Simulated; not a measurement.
An input:

```yaml
crystal:
  lattice:
    - [-2.9729642433, 2.9801090869, 1.2321463092]
    - [2.9801090869, -2.9729642433, 1.2321463092]
    - [1.6016747553, 1.6016747553, -1.219060515]
  atoms:
    - { symbol: Co, position: [0.0002997818, 0.9997002182, 0.0], spin: 1.968 }
    - { symbol: Co, position: [0.7497002182, 0.2502997818, 0.5], spin: 1.968 }
hamiltonian:
  xc: r2scan
  pseudopotentials:
    kind: paw
    paw:
      Co: "pseudopotentials/Co.paw"
basis:
  ecutwfc: 500
  fft_grid_basis: typed
kpoints:
  mp_grid: { grid: [17, 17, 16], shift: [0, 0, 0] }
magnetization:
  spin_polarized: true
scf:
  occupations: { method: fermi_dirac, width: 0.05 }
  lower_state_search: "off"
output:
  stress: true
```

and its output:

```
Engine: dft, x86_64-unknown-linux-gnu
Pseudopotentials: kind: paw
Pseudopotential: Co, paw, valence charge 17, recommended cutoff 500 eV (meta_gga) 
Functional definition: r2SCAN
  parameter k0 = 0.174
  parameter k1 = 0.065
  parameter a1 = 4.9479
  exchange = r2scan_x(k0 = k0, k1 = k1, a1 = a1)
  correlation = r2scan_c
Crystal: 2 atoms, lattice volume = 23.549 Å³
Basis set: ecut = 500 eV, 595 PW (Γ), exchange–correlation on 128×128×80 points (64 copies of the dense FFT grid, shifted against one another)
Bands: 23, of which v1, the nominal top of the filled ones, is band 17 counted from 1 (16 counted from 0)
Symmetry: 4 space group operations
Space group: C2/c (ITA 15), of the structure as read, at distance tolerance 2.9e-5 Å
Magnetic group: BNS 15.85 (UNI 92), of the structure as read, at distance tolerance 2.9e-5 Å
k-points: 1233 of 4624
Non-local potential: Co, projectors of the file, l = 0: 3, l = 1: 2, l = 2: 3, l = 3: 1
PAW form: soft (Blöchl's): semilocal exchange-correlation on the pseudo side does not see the compensation charge
PAW frozen core: Co, regenerated for the run's functional (the file was generated under x = pbe(κ = 0.804, μ = 0.2195149727645171), c = pbe(β = 0.06672455060314922))
PAW one-centre angular grid: Co, 590 points (default); XC on 160 Gauss nodes
Initial density: superposition of atomic densities (chi_scale 0.1, normalization cell)
Starting moments: Σ|m| = 3.936 μB on 2 of 2 sites
Initial wavefunctions: pseudopotential atomic-orbital guess
Functional: x = r2scan, c = r2scan; τ floored in thin density (d = 2e-4 eV/Å³)
iter 1 solved again at ethr=1.73e-4 eV; its pass at ethr=3.10e-3 eV (dr2=5.87e-2 eV) is discarded
SCF iter   1: F=-10262.606669 eV  HF=-10262.134151 eV  |F-HF|=4.73e-1  |Δ(HF+E_count)|=         —  Δρ=5.22e-2 (↑3.25e-2 ↓5.22e-2)  dr2=5.85e-2  dr2_τ=7.46e-2  dr2_m=3.75e-1  M=3.707 μB ∫|m|=3.799 μB  β_m=1.00  ethr=1.73e-4  ⟨swp⟩=1.0  Hψ=312280  notcnv=0
SCF iter   2: F=-10262.743360 eV  HF=-10262.463485 eV  |F-HF|=2.80e-1  |Δ(HF+E_count)|=   3.29e-1  Δρ=1.87e-2 (↑1.12e-2 ↓1.87e-2)  dr2=2.14e-2  dr2_τ=1.91e-3  dr2_m=3.47e-2  M=3.651 μB ∫|m|=4.005 μB  β_m=1.00  ethr=1.72e-4  ⟨swp⟩=3.0  Hψ=132060  notcnv=0  κ⁻¹=1.0e0(r=1)
SCF iter   3: F=-10262.781610 eV  HF=-10262.585853 eV  |F-HF|=1.96e-1  |Δ(HF+E_count)|=   1.22e-1  Δρ=1.14e-2 (↑6.47e-3 ↓1.14e-2)  dr2=1.14e-2  dr2_τ=4.08e-4  dr2_m=9.78e-3  M=3.668 μB ∫|m|=4.119 μB  β_m=1.00  ethr=6.30e-5  ⟨swp⟩=2.1  Hψ=120426  notcnv=0  defer=439  κ⁻¹=1.0e-1(r=2)
```

The run was cut off at its time limit.

The run behind this (2 atoms in its input, 3 SCF iterations) was stopped at its time limit after 1.9 min of wall time on 2 threads of Intel Xeon Platinum 8259CL (Skylake/Cascade Lake). Launch command: `dft run input.yaml --threads 2 --pin off --max-ram 6144MiB --backend cpu --events-out ev --progress --plain --runs-dir out`. The host was shared, so the time is rough. The program was a development build.
